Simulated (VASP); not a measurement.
# SnGe in VASP: one cell, several levels of theory, part 3 of 3

The system is zincblende SnGe, a generated structure that needn't be the ground state.

VASP 6.6.1, plane waves, PAW.

## (6) PBE+SOC

The input, INCAR:

```
ENCUT = 520.000000
SIGMA = 0.020000
EDIFF = 1.00e-07
GGA = PE
PREC = Accurate
IBRION = -1
ISIF = 2
ISMEAR = -1
NBANDS = 39
NELM = 120
NSW = 0
LASPH = .TRUE.
LCHARG = .FALSE.
LWAVE = .FALSE.
LSORBIT = .TRUE.
GGA_COMPAT = .FALSE.
LREAL = .FALSE.
MAGMOM = 0.0 0.0 0.0 0.0 0.0 0.0
```

The input, KPOINTS:

```
KPOINTS created by Atomic Simulation Environment
0
Gamma
8 8 8
0 0 0
```

The input, KPOINTS_OPT:

```
special points
6
Reciprocal
0.0000000000 0.0000000000 0.0000000000 1
0.5000000000 0.0000000000 0.5000000000 1
0.5000000000 0.2500000000 0.7500000000 1
0.3750000000 0.3750000000 0.7500000000 1
0.5000000000 0.5000000000 0.5000000000 1
0.6250000000 0.2500000000 0.6250000000 1
```

The input, POSCAR:

```
Sn Ge
 1.0000000000000000
     0.0000000000000000    3.0655891980195684    3.0655891980195684
     3.0655891980195684    0.0000000000000000    3.0655891980195684
     3.0655891980195684    3.0655891980195684    0.0000000000000000
 Sn  Ge
   1   1
Cartesian
  0.0000000000000000 -0.0000000000000000 -0.0000000000000000
  1.5327945990097842  1.5327945990097842  1.5327945990097842
```

The run is started by

```
$ mpirun -np 1 vasp_ncl
```

Printed to the terminal (iteration lines stand in OSZICAR):

```text
POSCAR found type information on POSCAR SnGe
 POSCAR found :  2 types and       2 ions
 LDA part: xc-table for (Slater+PW92), standard interpolation
 POSCAR, INCAR and KPOINTS ok, starting setup
 FFT: planning ... GRIDC
 FFT: planning ... GRID_SOFT
 FFT: planning ... GRID
 WAVECAR not read
 entering main loop
 Start KPOINTS_OPT (optional k-point list driver)
k-point batch [1-6\6]
```

OSZICAR:

```text
N       E                     dE             d eps       ncg     rms          rms(c)
DAV:   1     0.282476425093E+03    0.28248E+03   -0.13798E+04  3980   0.306E+03
DAV:   2     0.490185298808E+02   -0.23346E+03   -0.22519E+03  3362   0.818E+02
DAV:   3    -0.475087248536E+01   -0.53769E+02   -0.53205E+02  3742   0.223E+02
DAV:   4    -0.836206297088E+01   -0.36112E+01   -0.36060E+01  3881   0.674E+01
DAV:   5    -0.845473287089E+01   -0.92670E-01   -0.92664E-01  3957   0.114E+01    0.332E+00
DAV:   6    -0.837147513317E+01    0.83258E-01   -0.10346E-01  5117   0.401E+00    0.192E+00
DAV:   7    -0.834566578123E+01    0.25809E-01   -0.69955E-02  3834   0.256E+00    0.890E-01
DAV:   8    -0.834633253239E+01   -0.66675E-03   -0.74976E-03  3845   0.115E+00    0.281E-01
DAV:   9    -0.834712161081E+01   -0.78908E-03   -0.27231E-03  4104   0.694E-01    0.608E-02
DAV:  10    -0.834741033847E+01   -0.28873E-03   -0.61048E-04  3959   0.489E-01    0.259E-02
DAV:  11    -0.834747948441E+01   -0.69146E-04   -0.10541E-04  4371   0.840E-02    0.904E-03
DAV:  12    -0.834748408971E+01   -0.46053E-05   -0.12070E-05  4304   0.564E-02    0.712E-03
DAV:  13    -0.834748551058E+01   -0.14209E-05   -0.31283E-06  3817   0.218E-02    0.234E-03
DAV:  14    -0.834748551510E+01   -0.45238E-08   -0.25232E-07  4081   0.961E-03
   1 F= -.83474855E+01 E0= -.83473579E+01  d E =-.255231E-03  mag=    -0.0000    -0.0000     0.0000
       N       E                     dE             ncg
DAV:   1    -0.842842656312E+02   -0.47125E+04      550
DAV:   2    -0.146277239964E+04   -0.13785E+04      468
DAV:   3    -0.178132859493E+04   -0.31856E+03      524
DAV:   4    -0.180219045963E+04   -0.20862E+02      545
DAV:   5    -0.180274008370E+04   -0.54962E+00      595
DAV:   6    -0.180276113357E+04   -0.21050E-01      697
DAV:   7    -0.180276141014E+04   -0.27657E-03      617
DAV:   8    -0.180276142378E+04   -0.13640E-04      690
DAV:   9    -0.180276142398E+04   -0.19837E-06      497
DAV:  10    -0.180276142399E+04   -0.77989E-08      353
```

OUTCAR, selected sections:

```text
k-points           NKPTS =     43   k-points in BZ     NKDIM =     43   number of bands    NBANDS=     39

   NELECT =      28.0000    total number of electrons

   dimension x,y,z NGX =    32 NGY =   32 NGZ =   32
   dimension x,y,z NGXF=    64 NGYF=   64 NGZF=   64

  energy-cutoff  :      520.00
  volume of cell :       57.62
      direct lattice vectors                 reciprocal lattice vectors
     0.000000000  3.065589198  3.065589198    -0.163100783  0.163100783  0.163100783
     3.065589198  0.000000000  3.065589198     0.163100783 -0.163100783  0.163100783
     3.065589198  3.065589198  0.000000000     0.163100783  0.163100783 -0.163100783

 k-points in reciprocal lattice and weights: KPOINTS created by Atomic Simulation Env
   0.00000000  0.00000000  0.00000000       0.002
   0.12500000  0.00000000  0.00000000       0.008
  -0.12500000  0.00000000  0.00000000       0.008
   0.25000000  0.00000000  0.00000000       0.008
  -0.25000000  0.00000000  0.00000000       0.008
   0.37500000  0.00000000  0.00000000       0.008
  -0.37500000  0.00000000  0.00000000       0.008
   0.50000000  0.00000000  0.00000000       0.008
[... 35 more k-points ...]

 E-fermi :   5.1904

 k-point     1 :       0.0000    0.0000    0.0000
  band No.  band energies     occupation
      1     -19.6764      1.00000
      2     -19.6764      1.00000
      3     -19.6764      1.00000
      4     -19.6764      1.00000
      5     -19.1021      1.00000
      6     -19.1021      1.00000
      7     -19.0927      1.00000
      8     -19.0927      1.00000
      9     -19.0927      1.00000
     10     -19.0927      1.00000
     11     -16.9067      1.00000
     12     -16.9067      1.00000
     13     -16.9067      1.00000
     14     -16.9067      1.00000
     15     -15.8942      1.00000
     16     -15.8942      1.00000
     17     -15.8683      1.00000
     18     -15.8683      1.00000
     19     -15.8683      1.00000
     20     -15.8683      1.00000
     21      -6.2232      1.00000
     22      -6.2232      1.00000
     23       4.4929      1.00000
     24       4.4929      1.00000
     25       4.9734      0.99998
     26       4.9734      0.99998
     27       5.3988      0.00003
     28       5.3988      0.00003
     29       5.3988      0.00003
     30       5.3988      0.00003
     31       7.3680      0.00000
     32       7.3680      0.00000
     33       7.7735      0.00000
     34       7.7735      0.00000
     35       7.7735      0.00000
     36       7.7735      0.00000
     37      10.9966      0.00000
     38      10.9966      0.00000
     39      13.8744      0.00000

 k-point     2 :       0.1250    0.0000    0.0000
  band No.  band energies     occupation
      1     -19.6770      1.00000
      2     -19.6762      1.00000
      3     -19.6762      1.00000
      4     -19.6757      1.00000
      5     -19.1026      1.00000
      6     -19.1026      1.00000
      7     -19.0938      1.00000
      8     -19.0921      1.00000
      9     -19.0921      1.00000
     10     -19.0912      1.00000
     11     -16.9088      1.00000
     12     -16.9061      1.00000
     13     -16.9061      1.00000
     14     -16.9041      1.00000
     15     -15.8932      1.00000
     16     -15.8932      1.00000
     17     -15.8692      1.00000
     18     -15.8692      1.00000
     19     -15.8687      1.00000
     20     -15.8650      1.00000
     21      -6.0601      1.00000
     22      -6.0601      1.00000
     23       2.8800      1.00000
     24       2.8800      1.00000
     25       4.8197      1.00000
     26       4.8197      1.00000
     27       5.1096      0.98265
     28       5.1139      0.97867
     29       5.8388      0.00000
     30       5.8388      0.00000
     31       7.8617      0.00000
     32       7.8617      0.00000
     33       8.1493      0.00000
     34       8.1523      0.00000
     35       8.3188      0.00000
     36       8.3188      0.00000
     37      11.8202      0.00000
     38      11.8202      0.00000
     39      12.9891      0.00000

[... the tables of k-points 3 to 43 left out ...]

  Total        0.7479851      0.7479851      0.7479851      0.0000000      0.0000000     -0.0000000
  in kB       20.7984821     20.7984821     20.7984821      0.0000000      0.0000000     -0.0000000
  external PRESSURE =      20.7984821 kB  Pullay stress =       0.0000000 kB

 POSITION                                       TOTAL-FORCE (eV/Angst)
 -----------------------------------------------------------------------------------
      0.00000      0.00000      0.00000         0.000000     -0.000000     -0.000000
      1.53279      1.53279      1.53279        -0.000000      0.000000      0.000000
 -----------------------------------------------------------------------------------
    total drift:                               -0.000000     -0.000000     -0.000000

  FREE ENERGIE OF THE ION-ELECTRON SYSTEM (eV)
  ---------------------------------------------------
  free  energy   TOTEN  =        -8.3474855151 eV

  energy  without entropy=       -8.3472302844  energy(sigma->0) =       -8.34735790
```

Run time: 87 s. Hardware: 1 MPI rank of Intel Xeon 6975P-C, shared host; peak memory 0.44 GiB.

The levels at the points of KPOINTS_OPT are read from vasprun.xml.

Band energies at the special points (eV, zero at the top of v, the last band that the electrons fill by count):

```
point    v−2      v      c   c+2
    Γ  -0.43   0.00   0.00  1.97
    X  -2.88  -2.77   0.46  0.87
    W  -3.46  -3.42   3.39  3.59
    K  -3.81  -2.43   0.96  3.43
    L  -1.53  -1.24  -0.19  3.24
    U  -3.81  -2.43   0.96  3.43
```

With PBE+SOC the last filled band overlaps the next by 0.19 eV, so there is no gap. Pressure: 2.08 GPa; the forces vanish within 0.01 eV/Å.

## (7) Results

The summary covers parts 1 to 3.

```
  level  gap (eV)  pressure (GPa)
    PBE     -0.05            2.02
 r2SCAN      0.00           -0.08
    LDA     -0.17           -1.88
 PBEsol     -0.12           -0.45
PBE+SOC     -0.19            2.08
```

A negative gap is an overlap of bands.

**Reading.** No gap over 0.02 eV opens at any of these levels. The PBE bands overlap with and without spin-orbit coupling. Leaving spin-orbit runs aside: The pressure is highest with PBE (2.0 GPa) and lowest with LDA (-1.9 GPa), which orders the cells that they would relax to.
